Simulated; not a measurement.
The calculation used DFT PBE, scalar-relativistic, plane waves, PAW. All cells share a 420 eV cutoff and Γ-centred k meshes spaced at most about 0.3 Å⁻¹ (about 0.25 or finer for metals, 2π included). No spin polarisation.

Each guess is relaxed in cell and atoms at zero pressure, on a coarse mesh first where it starts far from rest and then on a converged one. The steps can't lower the symmetry of the start, but it can rise. Energies are static (0 K, no zero-point motion).

Two unrelaxed guesses for NaAl3O:

A.

```xyz
5
Lattice="2.7546 1.5903 2.9419 -2.7546 1.5903 2.9419 0.0000 -3.1807 2.9419" Properties=species:S:1:pos:R:3 pbc="T T T"
Na    0.0000    0.0000    0.0056
Al    1.1050   -0.6380    3.8210
Al    0.0000    1.2759    3.8210
Al   -1.1050   -0.6380    3.8210
O     0.0000    0.0000    3.8351
```

B.

```xyz
5
Lattice="4.0570 0.0000 0.0000 0.0000 4.0570 0.0000 0.0000 0.0000 4.0570" Properties=species:S:1:pos:R:3 pbc="T T T"
Na    2.0285    2.0285    2.0285
Al    2.0285    0.0000    0.0000
Al    0.0000    2.0285    0.0000
Al    0.0000    0.0000    2.0285
O     0.0000    0.0000    0.0000
```

Problem. Do they relax into the same structure? If not, which is lower?

Solution. No. A ends lower, by 0.49 eV/atom. A: R3m at 15.5 Å³/atom → R3m at 18.7 Å³/atom; B: Pm-3m at 13.4 Å³/atom → Pm-3m (antiperovskite type) at 17.5 Å³/atom. Counting Al or Na atoms around O (for each partner element, those within 1.25 times its shortest distance or 1.15 times the sum of covalent radii, where it is the nearest in units of that sum or under 1.3; the shortest distance is added where it exceeds 1.18 times the sum of covalent radii), the end of A has O 4 and the end of B has O 6 from 2.2 Å. End of A. Conventional cell: a = 7.583 Å, c = 5.628 Å. Around Na lie 1 O at 2.16 Å, 3 Al at 2.81 Å and 6 Al at 3.27–3.36 Å; Al is surrounded by 1 O at 1.85 Å, 1 Na at 2.81 Å, 6 Al at 2.98–3.03 Å and 2 Na at 3.27–3.36 Å; O has 3 Al at 1.85 Å and 1 Na at 2.16 Å. End of B. Conventional cell: a = 4.438 Å. Na is surrounded by 12 Al at 3.14 Å; Al has 2 O at 2.22 Å, 4 Na at 3.14 Å and 8 Al at 3.14 Å; around O lie 6 Al at 2.22 Å.

Ends held by symmetry can be saddle points.
